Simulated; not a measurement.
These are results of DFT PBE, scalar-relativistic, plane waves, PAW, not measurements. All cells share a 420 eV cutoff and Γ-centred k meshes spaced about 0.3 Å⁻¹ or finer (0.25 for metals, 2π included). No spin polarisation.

This relaxed CaZr2N2 cell comes from a structure search over trial cells.

```
CELL_PARAMETERS angstrom
3.30193 0.00000 0.00000
-1.65097 2.85956 0.00000
0.00000 0.00000 16.88042
ATOMIC_POSITIONS crystal
Ca 0.00000 0.00000 0.49654
Ca 0.00000 0.00000 0.99653
Zr 0.33333 0.66667 0.18451
Zr 0.66667 0.33333 0.68451
Zr 0.33333 0.66667 0.83489
Zr 0.66667 0.33333 0.33489
N 0.33333 0.66667 0.41034
N 0.66667 0.33333 0.91034
N 0.00000 0.00000 0.25805
N 0.00000 0.00000 0.75805
```

Question: Does it survive phonon and random-displacement tests?

Answer: As far as tested, yes. The phonons on a 3×3×1 q mesh of the computed 10-atom cell show no imaginary mode. (Phonon run: 12×12×2 k mesh, Gaussian smearing of 0.10 eV.) After random moves of the atoms it relaxes back. The optical modes at Γ run from 15 to 511 cm⁻¹. Ca has 3 N at 2.40 Å, 6 Ca at 3.30 Å, 3 Zr at 3.33 Å and 3 Zr at 3.70 Å; around Zr on its first site lie 3 N at 2.27 Å, 9 Zr at 3.17–3.30 Å and 3 Ca at 3.70 Å; Zr on its second site has 6 N at 2.29–2.31 Å, 9 Zr at 3.17–3.30 Å and 3 Ca at 3.33 Å; N on its first site is surrounded by 3 Zr at 2.29 Å and 3 Ca at 2.40 Å; 1 more site not described.

Phonons of metals hang on the k mesh and the smearing.

Wall-clock times, where recorded: PBE cell relaxation (10 atoms), 2.1 min on one thread; PBE phonon run, 20 min on 3 threads. They ran on Intel Xeon 6975P-C (Granite Rapids). Launch command of the longer: `dft run input.yaml --threads 3 --pin off --max-ram 7680MiB --backend cpu --events-out ev --progress --plain --runs-dir out`. The times give a sense of scale, and aren't a controlled comparison. The hosts were shared with other jobs. The program was a development build.
